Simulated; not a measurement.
Theory: DFT PBE, scalar-relativistic, plane waves, PAW. Settings: cutoff 420 eV, Γ-centred meshes spaced at most about 0.3 Å⁻¹, and about 0.25 Å⁻¹ or finer for metals (2π included), Gaussian smearing. Collinear spin in cells that started with moments and kept them past the coarse steps, no spin elsewhere.

Each of these unrelaxed guesses is relaxed in cell and atoms within its symmetry. A guess keeps its type if space group and coordination stay and the shape of the cell changes little (axis ratios within about 15 %, angles within 6°); the volume may change.

1. MgCd2TeSe2

```cif
data_structure
_symmetry_space_group_name_H-M 'P4/mmm'
_symmetry_Int_Tables_number 123
_cell_length_a 4.4083
_cell_length_b 4.4083
_cell_length_c 7.9897
_cell_angle_alpha 90.000
_cell_angle_beta 90.000
_cell_angle_gamma 90.000
_cell_volume 155.27
loop_
_atom_site_label
_atom_site_type_symbol
_atom_site_symmetry_multiplicity
_atom_site_Wyckoff_symbol
_atom_site_fract_x
_atom_site_fract_y
_atom_site_fract_z
_atom_site_occupancy
Mg1 Mg 1 d 0.50000 0.50000 0.50000 1
Cd1 Cd 2 g 0.00000 0.00000 0.24300 1
Te1 Te 1 c 0.50000 0.50000 0.00000 1
Se1 Se 2 f 0.00000 0.50000 0.00000 1
```

2. TiAl5 (collinear spin from parallel moments)

```cif
data_structure
_symmetry_space_group_name_H-M 'P-62m'
_symmetry_Int_Tables_number 189
_cell_length_a 4.6234
_cell_length_b 4.6234
_cell_length_c 4.3851
_cell_angle_alpha 90.000
_cell_angle_beta 90.000
_cell_angle_gamma 120.000
_cell_volume 81.18
loop_
_atom_site_label
_atom_site_type_symbol
_atom_site_symmetry_multiplicity
_atom_site_Wyckoff_symbol
_atom_site_fract_x
_atom_site_fract_y
_atom_site_fract_z
_atom_site_occupancy
Ti1 Ti 1 a 0.00000 0.00000 0.00000 1
Al1 Al 2 c 0.33333 0.66667 0.00000 1
Al2 Al 3 g 0.00000 0.66664 0.50000 1
```

Task: Which keep their type?

Result: Guess 2 keeps its type.

```
guess  kept  start group  end group  V start (Å³/atom)  V end  b/a and c/a, end over start  nearest neighbours start  nearest neighbours end
    1    no       P4/mmm     P4/mmm               25.9   30.3                   1.00, 0.55   Cd 4, Mg 10, Se 2, Te 4  Cd 2, Mg 2, Se 6, Te 6
    2   yes        P-62m      P-62m               13.5   16.5                   1.00, 0.99              Al 12, Ti 12            Al 12, Ti 12
```

Neighbours count within 15 % of an atom's shortest distance; end groups are read at 0.02 Å (0.05 Å in metals).

Spin–orbit coupling, which can matter for Te, is left out. The magnetic state reached may not be the lowest. Cells relaxed within their symmetry can be saddle points.

Timing: of two of the runs behind this (PBE cell relaxation; inputs of 6 atoms), the shorter took 3 min of wall time and the longer 8.3 min, on one thread of Arm Neoverse V1 or Arm Neoverse V2. Launch command: `dft run input.yaml --threads 1 --pin off --max-ram 2560MiB --backend cpu --events-out ev --progress --plain --runs-dir out`. The hosts were shared, so the times are rough. The program was a development build.
